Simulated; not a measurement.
Wanted: the native input for a run.

```yaml
Task: relaxation of cell and atoms
Functional: revPBE
Potentials_or_basis: built-in PAW
Cutoff: "420 eV (not typed: the program's choice for these potentials)"
k_mesh: 9 × 9 × 9
Occupations: fermi-dirac, width 0.05 eV
Spin: no spin polarisation
```

PtS:

```xyz
2
Lattice="0.0000 2.6676 2.6676 2.6676 0.0000 2.6676 2.6676 2.6676 0.0000" Properties=species:S:1:pos:R:3 pbc="T T T"
Pt    2.6676    2.6676    2.6676
S     0.0000    0.0000    0.0000
```

The cell comes from a database or a generator and needn't be the stable form of this composition.

The input as run:

input.yaml

```yaml
crystal:
  lattice:
    - [0.0, 2.66755018, 2.66755018]
    - [2.66755018, 0.0, 2.66755018]
    - [2.66755018, 2.66755018, 0.0]
  atoms:
    - { symbol: Pt, position: [0.5, 0.5, 0.5] }
    - { symbol: S, position: [0.0, 0.0, 0.0] }
hamiltonian:
  xc: revpbe
  pseudopotentials: { kind: paw }
kpoints:
  mp_grid: { grid: [9, 9, 9] }
scf:
  occupations: { method: fermi_dirac, width: 0.05 }
output:
  forces: true
  stress: true
  eigenvalues: true
relax:
  f_tol: 0.01
  max_steps: 40
  cell: { stress_tol: 0.05 }
```

Potentials or basis: built-in PAW.

Command:

```console
$ dft run input.yaml --threads 2 --pin off --max-ram 5632MiB --backend cpu --events-out ev --progress --plain --runs-dir out
```

It gave:

The relaxed volume is 16.36 Å³/atom and the relaxed cell is a = 3.590 Å, b = 3.590 Å, c = 3.590 Å, α = 60.00°, β = 60.00°, γ = 60.00°. The space group after relaxing (to 0.05 Å) is Fm-3m (No. 225), the energy gained by relaxing is 135.4 meV/atom and the ionic steps are 5. The pressure after relaxing is 0.0 GPa and the band gap on the k mesh is none (metal or under the smearing width).

Caveat: the plane-wave basis is chosen anew once the cell has moved, so the energies of steps on either side of that aren't comparable; the PAW data sets come from PBE, with cores solved anew for the run's functional, which leaves a small shift of forces and pressure.

Wall time 4 s on 2 threads of AMD EPYC 7R43 64-Core Processor (Zen 3), with other jobs on the host, peak memory 0.38 GiB.
